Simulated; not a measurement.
# EuS: changes ranked by their effect on the pressure

```xyz
2
Lattice="0.0000 2.9242 2.9242 2.9242 0.0000 2.9242 2.9242 2.9242 0.0000" Properties=species:S:1:pos:R:3 pbc="T T T"
Eu    0.0000    0.0000    0.0000
S     2.9242    2.9242    2.9242
```

Atoms are numbered in the order listed.

The structure comes from a relaxation in the same program, started in the rocksalt type, and has space group Fm-3m. Whether it is a known phase or the ground state wasn't checked.

Where the f shell is localised, expect the real compound to differ from this run without U.

The magnetic state is the one reached from the start moments; no search over orders was made, so it needn't be the ground state.

Method: DFT, PBE, all-electron LAPW, scalar-relativistic.

Numerical set-up: a Γ-centred 10×10×10 k mesh, Fermi–Dirac smearing of 0.08 eV, basis error target 0.25 meV/atom, spin-polarised from start moments Eu1 7 μB.

Spin–orbit coupling is off unless a change turns it on.

In this reference run the pressure is 0.1 GPa (positive in compression). Each change below is made alone, on the same k mesh, with fractional coordinates held unless an atom is moved; x, y and z are the Cartesian axes.

Q: One change shifts the pressure by -1.0 GPa. Which?
A. volume scaled by 1.02
B. functional r2scan
C. volume scaled by 0.98
D. functional lda
E. no relativity
F. spin-orbit coupling on

A: A. The others give: no relativity, +7.0 GPa; functional lda, -5.5 GPa; spin-orbit coupling on, -0.3 GPa; volume scaled by 0.98, +1.1 GPa; functional r2scan, +0.7 GPa.

Timing: 7 timed runs behind this (inputs of 2 atoms) took 37 s to 9.6 min of wall time each (median 57 s), on one thread of Arm Neoverse V2 (where recorded). Launch command: `dft run input.yaml --threads 1 --pin off --max-ram 3072MiB --backend cpu --events-out ev --progress --plain --runs-dir out`. Some hosts were shared, and the program was a development build.
